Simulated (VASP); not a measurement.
Crystal: BeCdO2.

```xyz
16
Lattice="5.5700 0.0000 0.0000 0.0000 6.5700 0.0000 0.0000 0.0000 5.1600" Properties=species:S:1:pos:R:3 pbc="T T T"
Be    2.3283    4.1128    2.5800
Be    5.1133    5.7422    2.5800
Be    3.2417    2.4572    0.0000
Be    0.4567    0.8278    0.0000
Cd    5.1300    2.4506    2.5490
Cd    3.2250    5.7356    5.1290
Cd    2.3450    0.8344    2.5490
Cd    0.4400    4.1194    5.1290
O     0.5180    4.1982    2.0279
O     3.1749    2.5492    1.9144
O     3.3030    5.6568    2.0279
O     0.3899    0.7358    1.9144
O     5.0520    2.3718    4.6079
O     2.3951    4.0208    4.4944
O     2.2670    0.9132    4.6079
O     5.1801    5.8342    4.4944
```

The cell was built by a generator and needn't be a form met in nature.

```yaml
Program: VASP 6.6.1
Task: relaxation of cell and atoms
Functional: PBE
Potentials_or_basis: VASP PAW PBE potentials, release 64 (Be, Cd, O)
Cutoff: 520 eV
k_mesh: 3 × 2 × 3
Occupations: gaussian, width 0.15 eV
Spin: no spin polarisation
```

At the start: pressure 6.8 GPa; volume 11.80 Å³/atom.

Question: Where does the relaxation end?

Answer: Over 10 steps the energy falls by 457.2 meV/atom and the volume is 10.88 Å³/atom (-7.8 %); space group Pna2_1 (No. 33, to 0.05 Å).

The path:
```
step  energy change (eV)  largest force (eV/Å)  pressure (GPa)  volume (Å³)
   1              0.0000                5.2406            6.77       188.83
   2             -5.0552                1.1354          -13.87       202.78
   3             -5.0977                0.8886          -14.91       204.28
   4             -7.1207                0.6271           -0.36       175.13
   5             -7.1209                0.6314           -0.18       174.88
   6             -7.2454                0.3186            0.30       174.27
   7             -7.2841                0.2999            0.78       173.70
   8             -7.3080                0.1220           -0.70       175.14
   9             -7.3080                0.1270           -0.70       175.11
  10             -7.3147                0.0793            0.07       174.04
```

Final structure:
```
CELL_PARAMETERS angstrom
5.27223 0.00000 0.00000
0.00000 6.50781 0.00000
0.00000 0.00000 5.07236
ATOMIC_POSITIONS crystal
Be 0.43786 0.62509 0.50279
Be 0.93786 0.87491 0.50279
Be 0.56214 0.37491 0.00279
Be 0.06214 0.12509 0.00279
Cd 0.91603 0.37497 0.49608
Cd 0.58397 0.87497 0.99608
Cd 0.41603 0.12503 0.49608
Cd 0.08397 0.62503 0.99608
O 0.12565 0.67109 0.43508
O 0.53086 0.42671 0.32406
O 0.62565 0.82891 0.43508
O 0.03086 0.07329 0.32406
O 0.87435 0.32891 0.93508
O 0.46914 0.57329 0.82406
O 0.37435 0.17109 0.93508
O 0.96914 0.92671 0.82406
```

Caveat: the k mesh is coarse (spacing up to 0.48 Å⁻¹), so the values aren't converged.

Run time: the PBE cell relaxation behind this (16 atoms in its input) needed 71 s on 4 MPI ranks of Intel Xeon Platinum 8488C (Sapphire Rapids). Launch command: `mpirun -np 4 vasp_std > vasp.out`. The host was shared with other jobs.
